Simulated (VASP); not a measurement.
Crystal: PrS.

```
Pr S
1.0
     3.40340    0.00000    0.00000
     0.00000    3.40340    0.00000
     0.00000    0.00000    3.40340
Pr S
1 1
Direct
  0.00000 0.00000 0.00000
  0.50000 0.50000 0.50000
```

The cell comes from a database or a generator and needn't be the stable form of this composition.

- Program: VASP 6.6.1
- Task: relaxation of cell and atoms
- Functional: RPBE
- Dispersion: D3(BJ)
- Potentials or basis: VASP PAW PBE potentials, release 64 (Pr, S)
- Cutoff: 600 eV
- k mesh: 6 × 6 × 6
- Occupations: fermi-dirac, width 0.05 eV
- Spin: collinear spin, ferromagnetic start
- Starting moments: [2.0, 0.0] μB

At the start: pressure -19.6 GPa; volume 19.71 Å³/atom.

Task: Where does the relaxation end?

Result: Over 7 steps the energy falls by 245.1 meV/atom and the volume is 16.34 Å³/atom (-17.1 %); space group Pm-3m (No. 221, to 0.05 Å); moment 2.67 μB per cell.

Step by step:
```tsv
step	energy change (eV)	largest force (eV/Å)	pressure (GPa)	volume (Å³)
1	0.0000	0.0000	-19.63	39.42
2	0.0221	0.0000	35.42	27.19
3	-0.4902	0.0000	-0.10	32.70
4	-0.4902	0.0000	0.49	32.58
5	-0.4900	0.0000	-0.58	32.79
6	-0.4903	0.0000	0.12	32.66
7	-0.4903	0.0000	0.08	32.68
```

Final structure:
```cif
data_structure
_symmetry_space_group_name_H-M 'P 1'
_symmetry_Int_Tables_number 1
_cell_length_a 3.1972
_cell_length_b 3.1972
_cell_length_c 3.1972
_cell_angle_alpha 90.000
_cell_angle_beta 90.000
_cell_angle_gamma 90.000
_cell_volume 32.68
loop_
_atom_site_label
_atom_site_type_symbol
_atom_site_fract_x
_atom_site_fract_y
_atom_site_fract_z
_atom_site_occupancy
Pr1 Pr 0.00000 0.00000 0.00000 1
S1 S 0.50000 0.50000 0.50000 1
```

Caveat: the magnetic or orbital state may not be the lowest; the electronic state changed during the relaxation; the volume moved by over 15 % at a fixed basis, so the end points are rough; the PAW data sets were made with another functional, which shifts forces and pressure a little; without U or exact exchange the f levels are misplaced, which can close gaps and shift moments and volumes; pairwise dispersion overbinds metals, which lowers pressure and volume.

The RPBE+D3(BJ) cell relaxation behind this (2 atoms in its input) took 6.4 min of wall time on one MPI rank of Intel Xeon Platinum 8375C (Ice Lake). The command was `mpirun -np 1 vasp_std > vasp.out`. The host was shared with other jobs.
